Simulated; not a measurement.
LaAs: the change of pressure with volume per atom

Plane-wave density functional theory, PAW datasets, Gaussian smearing 0.05 eV: one cell with all forces under 0.002 eV/angstrom; stress (xx yy zz yz xz xy) and pressure positive in compression; spin moments; energy counted from the lowest of this functional's runs near zero pressure. The results are calculated, by an electronic-structure code.

Cell of the first row (space group Fm-3m, No. 225):
```
CELL_PARAMETERS angstrom
0.00000 3.06250 3.06250
3.06250 0.00000 3.06250
3.06250 3.06250 0.00000
ATOMIC_POSITIONS crystal
La 0.50000 0.50000 0.50000
As 0.00000 0.00000 0.00000
```

Settings of every row: functional RPBE; exact exchange fraction 0; fraction rule fixed; exchange screening 0 Å⁻¹; dispersion none; spin treatment none; moment partition spheres; spin axis none; wave cutoff 420 eV; k mesh 6x6x6; SCF start atoms; lower state search light; symmetry use detected.

Atom first moment, atom hubbard u: 0 on all atoms.

Limits: no spin-orbit coupling, which matters for these elements.

| row | volume per atom (Å³) | pressure (GPa) | energy above zero pressure cell (meV per atom) |
| --- | --- | --- | --- |
| 1 | 28.723 | 4.14 | 21.58 |
| 2 | 29.282 | 2.69 | 9.72 |
| 3 | 29.516 | 2.13 | 6.21 |
| 4 | 29.892 | 1.26 | 2.28 |
| 5 | 30.502 | ? | ? |
| 6 | 31.112 | -1.15 | 2.31 |
| 7 | 31.722 | -2.17 | 8.66 |

Question: what pressure should row 5 give?

Worked fit of pressure. Take u = (V_r/V)^(2/3) − 1 with V_r = 29.704 Å³ an atom, which is twice the finite (Eulerian) strain; such expansions in the strain, on which the Birch-Murnaghan equation of state is built, carry the rest volume and the bulk modulus. The shown rows have u = 0.02264, 0.00958, 0.00424, -0.0042, -0.0304, -0.04287. Least squares give pressure = 1.688 + 101.96 × u + 279.8 × u² GPa; a straight line predicts inner rows, each left out in turn, worse (root mean square 0.11 against 0.0058 GPa). All shown rows lie on it to the printed digit. The pressure vanishes at u = -0.0174, or V = 30.5 Å³ an atom, and there the bulk modulus at fixed shape and fractions is B = −V dP/dV = (2/3)(1 + u) dP/du = 60.4 GPa. The withheld row has u = -0.01752, so the fit gives 1.688 + 101.96 × (-0.01752) + 279.8 × (-0.01752)² = -0.01 GPa.

The calculation gave -0.01 GPa. The fit meets it to the printed digit.

The other values of row 5: energy above zero pressure cell 0 meV per atom.

Run times: 7 timed runs behind this (RPBE single point; inputs of 2 atoms) took 0.43 to 1.5 s of wall time each (median 0.48 s), on 4 threads of Intel Xeon Platinum 8488C (Sapphire Rapids). Launch command: `dft run input.yaml --threads 4 --pin off --max-ram 6144MiB --backend cpu --events-out ev --progress --plain --runs-dir out`. The hosts were shared with other jobs. The program was a development build.
